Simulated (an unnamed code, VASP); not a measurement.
This is a calculation of NiO for the unnamed code.

The input input.yaml:

```yaml
crystal:
  lattice:
    - [0.0, 2.23693235, 2.23693235]
    - [2.23693235, 0.0, 2.23693235]
    - [2.23693235, 2.23693235, 0.0]
  atoms:
    - { symbol: Ni, position: [0.0, 0.0, 0.0], spin: 1.0 }
    - { symbol: O, position: [0.25, 0.25, 0.25] }
hamiltonian:
  xc: pbe
  pseudopotentials: { kind: paw }
magnetization:
  spin_polarized: true
kpoints:
  mp_grid: { grid: [10, 10, 10] }
scf:
  occupations: { method: fermi_dirac, width: 0.05 }
output:
  forces: true
  stress: true
  eigenvalues: true
```

Potentials or basis: unnamed-code PAW.

Run with:

```console
$ dft run input.yaml --threads 1 --pin off --max-ram 3584MiB --backend cpu --events-out ev --progress --plain --runs-dir out
```

Q: Translate it to VASP 6.6.1. Potentials there: VASP PAW PBE potentials, release 64 (Ni, O).

A: As run (the cutoff follows the program's own potentials):

INCAR

```
SYSTEM = NiO
  PREC = Accurate
  ENCUT = 520
  EDIFF = 1E-6
  ISMEAR = -1
  SIGMA = 0.05
  LREAL = .FALSE.
  LASPH = .TRUE.
  NELM = 150
  ALGO = Normal
  ISIF = 2
  LWAVE = .FALSE.
  LCHARG = .TRUE.
  ISPIN = 2
  MAGMOM = 1 0
  LORBIT = 11
  LMAXMIX = 4
  GGA = PE
  LELF = .TRUE.
  LVHAR = .TRUE.
  NBANDS = 19
```

The input KPOINTS:

```
regular mesh
0
G
  10 10 10
  0 0 0
```

POSCAR

```
NiO
1.0
    0.0000000000      2.2369323500      2.2369323500
    2.2369323500      0.0000000000      2.2369323500
    2.2369323500      2.2369323500      0.0000000000
Ni O
1 1
Direct
    0.0000000000      0.0000000000      0.0000000000
    0.2500000000      0.2500000000      0.2500000000
```

Potentials or basis: VASP PAW PBE potentials, release 64 (Ni, O).

The run is started by

```bash
$ cat potpaw_PBE.64/Ni/POTCAR potpaw_PBE.64/O/POTCAR > POTCAR
$ mpirun -np 1 vasp_std > vasp.out
```

Both were run:

|  | VASP | unnamed code | unnamed code less VASP |
| --- | --- | --- | --- |
| gap on the k mesh at the Fermi level (eV) | none | none | - |
| pressure (GPa) | 1.1 | 0.8 | -0.26 |
| net moment per atom (μB) | 0.95 | 0.96 | +0.010 |
| size of the moment on the site where the two differ most (μB) | 1.49 | 1.46 | -0.031 |

Site moments also hang on the region over which each program counts them. A gap of «none» marks a metal or a gap that the smearing closes. With one functional, cell and mesh, what is left measures potentials, basis and numerics. The two sets of potentials don't hold the same shells in valence.

Caveats: a cell with one magnetic atom can't hold antiferromagnetic order, which such compounds often take; semilocal functionals often make such compounds metallic where correlation or magnetic order opens a gap, which also shifts bond lengths; the pressure holds a Pulay correction of +0.6 GPa for the finite cutoff (unnamed code).

Run times:

- unnamed code: 3.9 s of wall time on 1 thread of an Intel Xeon at 2.3 GHz, started by `dft run input.yaml --threads 1 --pin off --max-ram 3584MiB --backend cpu --events-out ev --progress --plain --runs-dir out`.

Each run was timed once on a shared host, so it is rough. A time includes anything else that the run computed. The unnamed code was a development build.
